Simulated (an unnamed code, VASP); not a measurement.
## One calculation of Mn, two programs

INCAR

```
PREC     = Accurate       # precision mode
ENCUT    = 520            # plane-wave cutoff, eV
EDIFF    = 1E-7           # SCF threshold, eV
ISMEAR   = -1             # smearing method
SIGMA    = 0.1            # smearing width, eV
LREAL    = False          # projectors in reciprocal space
LASPH    = True           # aspherical terms in the spheres
NELM     = 80             # most SCF steps
ALGO     = Normal         # electronic algorithm
ISIF     = 2              # what is computed and relaxed
LWAVE    = False          # write WAVECAR
LCHARG   = False          # write CHGCAR
GGA      = CA             # functional
NBANDS   = 12             # bands
```

Contents of KPOINTS:

```
Automatic mesh
0
Gamma
  18 18 18
```

The input POSCAR:

```
Mn
1.0
   -1.3986762761      1.3986762761      1.3986762761
    1.3986762761     -1.3986762761      1.3986762761
    1.3986762761      1.3986762761     -1.3986762761
Mn
1
Direct
    0.0000000000      0.0000000000      0.0000000000
```

Input for the unnamed code:

```yaml
crystal:
  lattice:
    - [-1.3986762761, 1.3986762761, 1.3986762761]
    - [1.3986762761, -1.3986762761, 1.3986762761]
    - [1.3986762761, 1.3986762761, -1.3986762761]
  atoms:
    - { symbol: Mn, position: [0.0, 0.0, 0.0] }
hamiltonian:
  xc: lda
  pseudopotentials:
    kind: paw
    paw:
      Mn: "pseudopotentials/Mn.paw"
basis:
  ecutwfc: 420
  fft_grid_basis: typed
kpoints:
  mp_grid: { grid: [18, 18, 18], shift: [0, 0, 0] }
magnetization:
  spin_polarized: false
scf:
  occupations: { method: fermi_dirac, width: 0.1 }
  lower_state_search: "off"
output:
  stress: true
```

Alike in both runs: task single point; functional LDA; k mesh 18 × 18 × 18; occupations fermi-dirac, width 0.1 eV; no spin polarisation.

```csv
,VASP,unnamed code
version,VASP 6.6.1,unnamed code
potentials or method,"VASP PAW LDA potentials, release 64 (Mn_pv)","plane waves (420 eV) with PAW, scalar-relativistic"
plane-wave cutoff (eV),520,420
valence electrons in the cell,13,15
```

|  | VASP | unnamed code | unnamed code less VASP |
| --- | --- | --- | --- |
| pressure (GPa) | -20.9 | -21.3 | -0.34 |

The two sets of potentials don't hold the same shells in valence. The unnamed code warned: «pseudo_functional_mismatch».

Caveats: so large a pressure means that the cell lies far from this level's equilibrium, or that cutoff or potentials fall short (VASP); the run has no spin polarisation. Spin polarisation is off, so any magnetic state and its effect on volume and gap are missing.
